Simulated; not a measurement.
# SiO₂ (rutile sites, P4_2/mnm): zone-centre phonons and dielectric response

Perturbation theory with PBEsol on the PBEsol cell, ground state and force constants on a 6×6×8 mesh. No spin polarisation and no zero-point or thermal motion.

Space group P4_2/mnm (No. 136), tetragonal; conventional cell a = 4.195 Å, c = 2.678 Å, 7.85 Å³ an atom. Si is surrounded by 6 O at 1.77–1.82 Å; O is surrounded by 3 Si at 1.77–1.82 Å.

```xyz
6
Lattice="4.1946 0.0000 0.0000 0.0000 4.1946 0.0000 0.0000 0.0000 2.6785" Properties=species:S:1:pos:R:3 pbc="T T T"
Si    2.0973    2.0973    1.3392
Si    0.0000    0.0000    0.0000
O     0.8135    3.3811    1.3392
O     3.3811    0.8135    1.3392
O     1.2838    1.2838    0.0000
O     2.9108    2.9108    0.0000
```

Optical modes without the longitudinal term:

| ω (cm⁻¹) | degeneracy | IR intensity, summed over the level ((D/Å)²/amu) |
| --- | --- | --- |
| 216 | 1 | 0.00 |
| 375 | 1 | 0.00 |
| 448 | 2 | 61.17 |
| 561 | 2 | 8.66 |
| 571 | 2 | 0.00 |
| 575 | 1 | 0.00 |
| 644 | 1 | 51.44 |
| 737 | 1 | 0.00 |
| 741 | 1 | 0.00 |
| 809 | 2 | 24.82 |
| 924 | 1 | 0.00 |

The zone-centre optical frequencies run from 216 to 924 cm⁻¹, none imaginary (the rest of the zone wasn't tested). With the long-range field the highest mode reaches 1030 cm⁻¹. Of the real levels 4 are infrared active, the strongest at 448 cm⁻¹.

The clamped-ion dielectric constant comes out as 3.43 along x and y, 3.60 along z. With the ions relaxed, ε⁰ is 11.8 along x and y, 9.2 along z. Born charges, averaged over directions: Si +3.91, O -1.95 e. The program notes that the ground state's band table doesn't vouch for all the bands that the response reads.

For comparison, on the r2SCAN cell the mean ε∞ is 3.26 with r2SCAN (ground state on 6×6×8; least gap 6.51 eV).

Run times: 7 timed runs behind this took 2.2 to 15 s of wall time each (median 11 s), on 2 threads of AMD EPYC 7R13 (Zen 3), plus one NVIDIA H100 GPU for 2 of the runs. Among them: PBE band structure (6 atoms), 2.2 s on 2 threads; r2SCAN single point (6 atoms), 3.4 s on 2 threads; PBEsol relaxation (6 atoms), 6.7 s on 2 threads; PBE relaxation (6 atoms), 11 s on 2 threads; PBEsol phonon run, 13 s on one NVIDIA H100 GPU, with 2 threads; r2SCAN relaxation (6 atoms), 13 s on 2 threads. This isn't a like-for-like benchmark. The hosts were shared with other jobs. The program was a development build.
